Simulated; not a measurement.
**Li3P (BiF3 type): zone-centre phonons and dielectric response**

Perturbation theory with PBEsol on the PBEsol cell, ground state and force constants on a 6×6×6 mesh. Note: simulated data, non-magnetic, for a generated structure that need not be the stable one.

The symmetry is Fm-3m (No. 225, cubic); a = 5.892 Å in the conventional setting, 12.79 Å³ an atom. Li has 4 Li at 2.55 Å and 4 P at 2.55 Å; Li has 8 Li at 2.55 Å and 6 P at 2.95 Å; P has 14 Li at 2.55–2.95 Å.

```
CELL_PARAMETERS angstrom
0.00000 2.94618 2.94618
2.94618 0.00000 2.94618
2.94618 2.94618 0.00000
ATOMIC_POSITIONS crystal
Li 0.25000 0.25000 0.25000
Li 0.75000 0.75000 0.75000
Li 0.50000 0.50000 0.50000
P 0.00000 0.00000 0.00000
```

Optical modes without the longitudinal term:

| ω (cm⁻¹) | degeneracy | IR intensity, summed over the level ((D/Å)²/amu) |
| --- | --- | --- |
| 219 | 3 | 39.77 |
| 409 | 3 | 0.00 |
| 421 | 3 | 3.19 |

All optical modes at Γ are real, from 219 to 421 cm⁻¹ without the longitudinal term; this says nothing of other wave vectors. With the long-range field the highest mode reaches 435 cm⁻¹. By the program's warning the force constants, and with them frequencies and ε⁰, aren't converged on this mesh. Of the real levels 2 are infrared active, the strongest at 219 cm⁻¹.

The electronic dielectric tensor ε∞ is 7.64 in all directions. With the ions relaxed, ε⁰ is 19.4 in all directions. Born charges, averaged over directions: Li +0.71 to +1.29, P -2.71 e.

For comparison, on the r2SCAN cell the mean ε∞ is 6.77 with r2SCAN (ground state on 6×6×6; least gap 1.93 eV in its run on 8×8×8 and the special points), 7.60 with PBE (ground state on 6×6×6; least gap 1.51 eV in its run on 8×8×8 and the special points).

Timing: 8 timed runs behind this took 1.7 to 37 s of wall time each (median 3.8 s), on 2 threads of Arm Neoverse V1. Of these: PBEsol relaxation (4 atoms), 1.7 s; PBE band structure (4 atoms), 1.8 s; r2SCAN single point (4 atoms), 2.3 s; r2SCAN relaxation (4 atoms), 3.1 s; PBE relaxation (4 atoms), 4.5 s; PBEsol phonon run, 18 s. This isn't a like-for-like benchmark. The hosts were shared, so the times are rough. The program was a development build.
